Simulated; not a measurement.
# SiO: the cost of one run

Program: an electronic-structure code. Level of theory: DFT PBE+D3(BJ), scalar-relativistic, plane waves, PAW. These are calculated values, not measurements.

17 further runs of the same task are left out: 17 set aside as unsound or not needed.

### Step 1. Starting point

Symmetry: P-1, No. 2, triclinic system. Conventional cell: a = 2.675 Å, b = 4.435 Å, c = 21.714 Å, α = 90.00°, β = 90.00°, γ = 90.00°. Si (site symmetry 1) is surrounded by 3 O at 1.83 Å. O (site symmetry 1) is surrounded by 3 Si at 1.83 Å.

Coordinates:

```
Si O
1.0
     4.43482    0.00000    0.00000
     0.00000    2.67474    0.00000
     0.00000    0.00000   21.71438
Si O
4 4
Direct
  0.16798 0.25000 0.30428
  0.66798 0.75000 0.20724
  0.79298 0.87500 0.56250
  0.29298 0.37500 0.46546
  0.39202 0.75000 0.26992
  0.89202 0.25000 0.24160
  0.56895 0.37500 0.52814
  0.06895 0.87500 0.49982
```

This is the geometry of the first run shown, built on a cell relaxed beforehand with the same method.

### Step 2. The scan

Atoms count from 1 in the order of the input.

The upper layer of a bilayer is slid along a line and lifted, both layers rigid.

The axes are (1) slide of the upper layer along the diagonal of the surface cell, from Si6 above Si1: 8 values from 0.00 to 4.53 Å, periodic; (2) distance between the facing planes of atoms: 6 values from 3.50 to 5.30 Å.

Nothing else is relaxed. Energies count from the two layers apart. Points are written as (first, second).

### Step 3. Point (0.65 Å, 3.50 Å)

A dipole layer in the vacuum cancels the field that periodic copies would set up if the slab's two faces differ.

input.yaml

```yaml
crystal:
  lattice:
    - [4.434821869, 0.0, 0.0]
    - [0.0, 2.6747403133, 0.0]
    - [0.0, 0.0, 21.7143829628]
  atoms:
    - { symbol: Si, position: [0.1679831653, 0.25, 0.3042771923] }
    - { symbol: Si, position: [0.6679831653, 0.75, 0.207235914] }
    - { symbol: O, position: [0.3920168347, 0.75, 0.2699174903] }
    - { symbol: O, position: [-0.1079831653, 0.25, 0.241595616] }
    - { symbol: Si, position: [0.7929831653, 0.875, 0.5625019594] }
    - { symbol: Si, position: [0.2929831653, 0.375, 0.465460681] }
    - { symbol: O, position: [0.5689494959, 0.375, 0.5281422573] }
    - { symbol: O, position: [1.0689494959, 0.875, 0.499820383] }
basis:
  ecutwfc: 420
kpoints:
  mp_grid: { grid: [6, 10, 1] }
hamiltonian:
  xc: pbe
  pseudopotentials: { kind: paw, paw: { folder: soft_1 } }
  dispersion: d3bj
scf:
  occupations: { method: gaussian, width: 0.05 }
output:
  forces: true
  eigenvalues: true
  write_density: true
  write_potential: true
  elf: true
  volumetric_format: npy
efield:
  axis: 3
  dipole_correction: true
  ramp_width: 0.04
```

On the command line:

```console
> dft run input.yaml --threads 1 --pin off --max-ram 3072MiB --backend cpu --events-out ev --progress --plain --runs-dir out
```

Q: Estimate wall time and peak memory on 1 thread of Arm Neoverse V2, shared host.

About 32 s, with a peak of 0.46 GiB.
